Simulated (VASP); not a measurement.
# Si6H3C in VASP: further runs

One slab, Si6H3C, is run at these levels: PBE; tasks: single point.

Everything below comes from runs of VASP 6.6.1. Logs are shortened: lines on timing, memory, paths and dates and some standing lists are left out, and cuts for length are marked.

## Step 1: Starting point

The cell holds a slab with vacuum, 40 atoms: a = 7.681 Å, b = 7.681 Å, c = 22.809 Å, α = 90.00°, β = 90.00°, γ = 90.00°.

The cell was built by a generator and needn't be a form met in nature.

## Step 2: Single point, PBE

File INCAR:

```
  PREC = Accurate
  ENCUT = 520
  EDIFF = 1E-7
  ISMEAR = 0
  SIGMA = 0.05
  LREAL = Auto
  LASPH = True
  NELM = 100
  ALGO = Fast
  ISIF = 2
  LWAVE = False
  LCHARG = False
  LDIPOL = True
  IDIPOL = 3
  DIPOL = 0.5 0.5 0.527
  GGA = PE
  NBANDS = 88
```

File KPOINTS:

```
regular mesh
0
Gamma
  3 3 1
```

File POSCAR:

```
Si6H3C
1.0
    7.6805938572      0.0000000000      0.0000000000
    0.0000000000      7.6805938572      0.0000000000
    0.0000000000      0.0000000000     22.8087500000
Si H C
24 12 4
Direct
    0.0914549831      0.0313603025      0.6634896447
    0.0914582354      0.4686429568      0.6634910058
    0.4085417646      0.0313570432      0.6634910058
    0.4085450169      0.4686396975      0.6634896447
    0.0181657689      0.2500020033      0.5961097649
    0.0099336058      0.7500009445      0.6218379186
    0.4818342311      0.2499979967      0.5961097649
    0.4900663942      0.7499990555      0.6218379186
    0.2500000000      0.2500000000      0.5325853920
    0.2500000000      0.7500000000      0.5536505409
    0.7500000000      0.2500000000      0.5473388318
    0.7500000000      0.7500000000      0.5608084969
    0.2499972975     -0.0139290617      0.4851012148
    0.2500027025      0.5139290617      0.4851012148
    0.7499986333     -0.0084133240      0.4921491792
    0.7500013667      0.5084133240      0.4921491792
   -0.0041939712     -0.0044923587      0.4284586870
   -0.0041904124      0.5044922752      0.4284589392
    0.5041904124     -0.0044922752      0.4284589392
    0.5041939712      0.5044923587      0.4284586870
    0.0000000000      0.2500000000      0.3691565737
    0.0000000000      0.7500000000      0.3691565737
    0.5000000000      0.2500000000      0.3691565737
    0.5000000000      0.7500000000      0.3691565737
   -0.1510299882      0.2500000000      0.3288211761
    0.1510299882      0.2500000000      0.3288211761
   -0.1510299882      0.7500000000      0.3288211761
    0.1510299882      0.7500000000      0.3288211761
    0.3489700118      0.2500000000      0.3288211761
    0.6510299882      0.2500000000      0.3288211761
    0.3489700118      0.7500000000      0.3288211761
    0.6510299882      0.7500000000      0.3288211761
    0.5147768866      0.0946077895      0.7720279238
    0.5147662659      0.4053909756      0.7720278998
   -0.0147662659      0.0946090244      0.7720278998
   -0.0147768866      0.4053922105      0.7720279238
    0.4816546668      0.1614596784      0.7310050206
    0.4816498283      0.3385378286      0.7310046268
    0.0183501717      0.1614621714      0.7310046268
    0.0183453332      0.3385403216      0.7310050206
```

Potentials or basis: VASP PAW PBE potentials, release 64 (Si, H, C).

Started as:

```bash
$ cat potpaw_PBE.64/Si/POTCAR potpaw_PBE.64/H/POTCAR potpaw_PBE.64/C/POTCAR > POTCAR
$ mpirun -np 1 vasp_std > vasp.out
```

OUTCAR:

```text
PREC = Accurate
   ENCUT = 520
   EDIFF = 1E-7
   ISMEAR = 0
   LREAL = Auto
   LASPH = True
   NELM = 100
   ISIF = 2
   GGA = PE

 ion  position               nearest neighbor table
   1  0.091  0.031  0.663-  39 1.92   5 2.34   3 2.44   6 2.44
   2  0.091  0.469  0.663-  40 1.92   5 2.34   4 2.44   6 2.44
   3  0.409  0.031  0.663-  37 1.92   7 2.34   1 2.44   8 2.44
   4  0.409  0.469  0.663-  38 1.92   7 2.34   2 2.44   8 2.44
   5  0.018  0.250  0.596-   9 2.30  11 2.34   1 2.34   2 2.34
   6  0.010  0.750  0.622-  10 2.41  12 2.43   1 2.44   2 2.44
[... 20 lines left out ...]
  27  0.849  0.750  0.329-  22 1.48
  28  0.151  0.750  0.329-  22 1.48
  29  0.349  0.250  0.329-  23 1.48
  30  0.651  0.250  0.329-  23 1.48
  31  0.349  0.750  0.329-  24 1.48
  32  0.651  0.750  0.329-  24 1.48
  33  0.515  0.095  0.772-  37 1.10
  34  0.515  0.405  0.772-  38 1.10
  35  0.985  0.095  0.772-  39 1.10
  36  0.985  0.405  0.772-  40 1.10
  37  0.482  0.161  0.731-  33 1.10  38 1.36   3 1.92
  38  0.482  0.339  0.731-  34 1.10  37 1.36   4 1.92
  39  0.018  0.161  0.731-  35 1.10  40 1.36   1 1.92
  40  0.018  0.339  0.731-  36 1.10  39 1.36   2 1.92

  LATTYP: Found a simple tetragonal cell.
 ALAT       =     7.6805938572
 C/A-ratio  =     2.9696596935

  Lattice vectors:

 A1 = (   7.6805938572,   0.0000000000,   0.0000000000)
 A2 = (   0.0000000000,   7.6805938572,   0.0000000000)
 A3 = (   0.0000000000,   0.0000000000,  22.8087500000)

Analysis of symmetry for initial positions (statically):
=====================================================================
 Subroutine PRICEL returns:
 Original cell was already a primitive cell.

 Routine SETGRP: Setting up the symmetry group for a
 simple tetragonal supercell.

 Subroutine GETGRP returns: Found  2 space group operations
 (whereof  1 operations were pure point group operations)
 out of a pool of 16 trial point group operations.

The static configuration has the point symmetry C_1 .
 The point group associated with its full space group is C_2 .

Analysis of symmetry for dynamics (positions and initial velocities):
=====================================================================
 Subroutine PRICEL returns:
 Original cell was already a primitive cell.

 Routine SETGRP: Setting up the symmetry group for a
 simple tetragonal supercell.

[... 172 lines left out ...]
   NELECT =     124.0000    total number of electrons
   NUPDOWN=      -1.0000    fix difference up-down
   EMIN   =  10.00;   EMAX   =-10.00  energy-range for DOS
   EFERMI =   0.00;   METHOD = LEGACY
   ISMEAR =     0;   SIGMA  =   0.05  broadening in eV -4-tet -1-fermi 0-gaus
   EFERMI_NEDOS =   21; number of points for ismear=-14 and -15
   IALGO  =     68    algorithm
   IMIX   =      4    mixing-type and parameters
     AMIX     =   0.40;   BMIX     =  1.00
     AMIX_MAG =   1.60;   BMIX_MAG =  1.00
  volume/ion in A,a.u.               =      33.64       227.00
  Fermi-wavevector in a.u.,A,eV,Ry     =   0.739466  1.397389  7.439807  0.546810
  Thomas-Fermi vector in A             =   1.833636
   LORBIT       =      0    0 simple, 1 ext, 2 COOP (PROOUT), +10 PAW based schemes
   GGA     = PE    functional components
   LHFCALC =     F    Hartree Fock is set to
   AEXX    =    0.0000 exact exchange contribution
   IVDW    =     0    specifies the selected vdW correction
   LEPSILON=     F    determine dielectric tensor
   LRPA    =     F    only Hartree local field effects (RPA)
 non-spin polarized calculation
 RMM-DIIS sequential band-by-band and
 Gauss-broadening in eV      SIGMA  =   0.05
  energy-cutoff  :      520.00
  volume of cell :     1345.52
 maximum number of plane-waves:     36234
 NGX is ok and might be reduce to    60
   NGX = 29   NGY = 29   NGZ = 85

 dipolmoment           0.000000      0.000000      0.000068 electrons x Angstroem

 number of electron     124.0000005 magnetization

 dipolmoment           0.000000      0.000000     -0.271965 electrons x Angstroem

 Free energy of the ion-electron system (eV)
  ---------------------------------------------------
  ext. energy  EPLUGINS =         0.00000000
  ---------------------------------------------------
  free energy    TOTEN  =      -202.17810082 eV

  energy without entropy =     -202.17810082  energy(sigma->0) =     -202.17810082

 E-fermi :  -0.5232     XC(G=0):  -4.6092

 val. band max:       -0.7446756507   @ k =   0.3333   0.0000   0.0000
 cond. band min:       0.4790748573   @ k =   0.0000   0.0000   0.0000
 fundamental gap:      1.2237505080
 Fermi energy:        -0.5231744300

 k-point     1 :       0.0000    0.0000    0.0000
  band No.  band energies     occupation
      1     -15.0997      2.00000
      2     -14.8977      2.00000
      3     -11.8814      2.00000
      4     -11.0339      2.00000
      5     -10.6265      2.00000
      6     -10.1011      2.00000
[... 374 lines left out ...]
     73       2.5436      0.00000
     74       2.6670      0.00000
 [bands above 74 left out]

------------------------ aborting loop because EDIFF is reached ----------------------------------------

 vacuum level on the upper side and lower side of the slab       (xc-potential included)        -0.458         0.364

  FORCE on cell =-STRESS in cart. coord.  units (eV):
  Direction    XX          YY          ZZ          XY          YZ          ZX
  --------------------------------------------------------------------------------------
  -------------------------------------------------------------------------------------
  Total       13.5885547     -5.2100241     -0.2702838     -0.0000429      0.0000000      0.0000000
  in kB       16.1805307     -6.2038205     -0.3218396     -0.0000511      0.0000000      0.0000000
  external PRESSURE =       3.2182902 kB  Pullay stress =       0.0000000 kB

 VOLUME and BASIS-vectors are now :
 -----------------------------------------------------------------------------
  energy-cutoff  :      520.00
  volume of cell :     1345.52
      direct lattice vectors                 reciprocal lattice vectors
     7.680593857  0.000000000  0.000000000     0.130198266  0.000000000  0.000000000
     0.000000000  7.680593857  0.000000000     0.000000000  0.130198266  0.000000000
     0.000000000  0.000000000 22.808750000     0.000000000  0.000000000  0.043842823

 POSITION                                       TOTAL-FORCE (eV/Angst)
 -----------------------------------------------------------------------------------
      0.70243      0.24087     15.13337         0.002792     -0.003467     -0.007400
      0.70245      3.59946     15.13340         0.002503      0.003388     -0.007665
      3.13784      0.24084     15.13340        -0.002503     -0.003388     -0.007665
      3.13787      3.59943     15.13337        -0.002792      0.003467     -0.007400
      0.13952      1.92016     13.59652         0.001803      0.000094      0.001387
      0.07630      5.76045     14.18335         0.000650     -0.000069      0.001579
[... 32 lines left out ...]
      0.14094      1.24013     16.67330        -0.000252     -0.049486     -0.011606
      0.14090      2.60019     16.67331        -0.000062      0.049520     -0.011794
 -----------------------------------------------------------------------------------
    total drift:                                0.000000      0.000000     -0.000939

  FREE ENERGIE OF THE ION-ELECTRON SYSTEM (eV)
  ---------------------------------------------------
  free  energy   TOTEN  =      -202.1781008161 eV

  energy  without entropy=     -202.1781008161  energy(sigma->0) =     -202.17810082

 vacuum level on the upper side and lower side of the slab         3.435         4.284
```

It took 16 min on 1 thread of AMD EPYC 9R45 (Zen 5), shared host; peak memory 1.4 GiB.

Results:

```
Free energy            : -202.1781 eV
Largest force          : 0.492 eV/Å
Band gap on the k mesh : 1.22 eV, indirect (least direct gap 1.36 eV)
```

Forces in eV/Å, atoms in the order of the input:
```
Si   0.003 -0.003 -0.007
Si   0.003  0.003 -0.008
Si  -0.003 -0.003 -0.008
Si  -0.003  0.003 -0.007
Si   0.002  0.000  0.001
Si   0.001  0.000  0.002
Si  -0.002  0.000  0.001
Si  -0.001  0.000  0.002
Si   0.000  0.000 -0.001
Si   0.000  0.000 -0.005
Si   0.000  0.000  0.004
Si   0.000  0.000 -0.005
Si   0.000  0.006  0.002
Si   0.000 -0.006  0.002
Si   0.000  0.003  0.000
Si   0.000 -0.003  0.000
Si   0.001 -0.005  0.000
Si   0.001  0.005  0.000
Si  -0.001 -0.005  0.000
Si  -0.001  0.005  0.000
Si  -0.158  0.000  0.373
Si  -0.349  0.000 -0.347
Si   0.158  0.000  0.373
Si   0.349  0.000 -0.347
H    0.116  0.000 -0.005
H   -0.098  0.000  0.041
H    0.139  0.000 -0.079
H   -0.103  0.000  0.027
H    0.098  0.000  0.041
H   -0.116  0.000 -0.005
H    0.103  0.000  0.027
H   -0.139  0.000 -0.079
H    0.003 -0.011  0.014
H    0.003  0.011  0.013
H   -0.003 -0.011  0.013
H   -0.003  0.011  0.014
C    0.000 -0.050 -0.012
C    0.000  0.049 -0.012
C    0.000 -0.049 -0.012
C    0.000  0.050 -0.012
```

## Step 3: Single point, PBE

File INCAR:

```
PREC = Accurate
ENCUT = 520
EDIFF = 1E-6
ISMEAR = 0
SIGMA = 0.05
LREAL = Auto
LASPH = T
NELM = 80
ALGO = Fast
ISIF = 2
LWAVE = F
LCHARG = F
LDIPOL = T
IDIPOL = 3
DIPOL = 0.5 0.5 0.525
GGA = PE
NBANDS = 88
```

File KPOINTS:

```
Automatic mesh
0
Gamma
  3 3 1
```

File POSCAR:

```
Si6H3C
1.0
    7.6805938572      0.0000000000      0.0000000000
    0.0000000000      7.6805938572      0.0000000000
    0.0000000000      0.0000000000     22.8087500000
Si H C
24 12 4
Direct
    0.0950640638      0.0390594797      0.6558338357
    0.0950640638      0.4609405203      0.6558338357
    0.4049359362      0.0390594797      0.6558338357
    0.4049359362      0.4609405203      0.6558338357
    0.0000000000      0.2500000000      0.6072669480
    0.0000000000      0.7500000000      0.6072669480
    0.5000000000      0.2500000000      0.6072669480
    0.5000000000      0.7500000000      0.6072669480
    0.2500000000      0.2500000000      0.5477393544
    0.2500000000      0.7500000000      0.5477393544
    0.7500000000      0.2500000000      0.5477393544
    0.7500000000      0.7500000000      0.5477393544
    0.2500000000      0.0000000000      0.4882117608
    0.2500000000      0.5000000000      0.4882117608
    0.7500000000      0.0000000000      0.4882117608
    0.7500000000      0.5000000000      0.4882117608
    0.0000000000      0.0000000000      0.4286841673
    0.0000000000      0.5000000000      0.4286841673
    0.5000000000      0.0000000000      0.4286841673
    0.5000000000      0.5000000000      0.4286841673
    0.0000000000      0.2500000000      0.3691565737
    0.0000000000      0.7500000000      0.3691565737
    0.5000000000      0.2500000000      0.3691565737
    0.5000000000      0.7500000000      0.3691565737
   -0.1510299882      0.2500000000      0.3288211761
    0.1510299882      0.2500000000      0.3288211761
   -0.1510299882      0.7500000000      0.3288211761
    0.1510299882      0.7500000000      0.3288211761
    0.3489700118      0.2500000000      0.3288211761
    0.6510299882      0.2500000000      0.3288211761
    0.3489700118      0.7500000000      0.3288211761
    0.6510299882      0.7500000000      0.3288211761
    0.4830548957      0.0898561332      0.7667561791
    0.4439954159      0.4101438668      0.7667561791
    0.0560045841      0.0898561332      0.7667561791
    0.0169451043      0.4101438668      0.7667561791
    0.4830548957      0.1614651793      0.7259823533
    0.4439954159      0.3385348207      0.7259823533
    0.0560045841      0.1614651793      0.7259823533
    0.0169451043      0.3385348207      0.7259823533
```

Potentials or basis: VASP PAW PBE potentials, release 64 (Si, H, C).

Started as:

```bash
$ cat potpaw_PBE.64/Si/POTCAR potpaw_PBE.64/H/POTCAR potpaw_PBE.64/C/POTCAR > POTCAR
$ mpirun -np 1 vasp_std > vasp.out
```

Wall time 16 min (1 thread of AMD EPYC 9R45 (Zen 5), shared host); peak memory 1.4 GiB.

It converged, with:

```yaml
Free_energy: -198.7797 eV
Largest_force: 5.327 eV/Å
Band_gap_on_the_k_mesh: 0.95 eV, indirect (least direct gap 0.99 eV)
```

Forces on the atoms (eV/Å):
```
Si   0.640 -3.148  1.338
Si  -0.265  3.074  1.747
Si   0.265 -3.074  1.747
Si  -0.640  3.148  1.338
Si  -1.677  0.048 -5.056
Si   0.903 -0.134  1.440
Si   1.677 -0.048 -5.056
Si  -0.903  0.134  1.440
Si   0.000  0.000 -1.255
Si   0.000  0.000 -0.358
Si   0.000  0.000  0.155
Si   0.000  0.000  0.317
Si   0.042  0.201 -0.108
Si  -0.042 -0.201 -0.108
Si  -0.027  0.099 -0.020
Si   0.027 -0.099 -0.020
Si   0.126 -0.117 -0.172
Si   0.131  0.112 -0.184
Si  -0.131 -0.112 -0.184
Si  -0.126  0.117 -0.172
Si  -0.087  0.009  0.081
Si  -0.163 -0.007  0.029
Si   0.087 -0.009  0.081
Si   0.163  0.007  0.029
H    0.120 -0.004 -0.007
H   -0.107 -0.004  0.018
H    0.123  0.004 -0.031
H   -0.107  0.002  0.019
H    0.107  0.004  0.018
H   -0.120  0.004 -0.007
H    0.107 -0.002  0.019
H   -0.123 -0.004 -0.031
H    0.398 -0.017  0.679
H    0.015  0.071  0.692
H   -0.015 -0.071  0.692
H   -0.398  0.017  0.679
C   -1.777  0.986 -0.295
C    1.274 -1.301  0.401
C   -1.274  1.301  0.401
C    1.777 -0.986 -0.295
```

Levels at points of the mesh, in eV from the valence-band top:
```
           k point  band 59  band 60  band 61  band 62  band 63  band 64  band 65  band 66
(0.00, 0.00, 0.00)    -0.54    -0.46    -0.33    -0.04     0.95     1.40     1.51     1.60
```

PBE gaps usually lie below the measured ones, often by a third to a half.
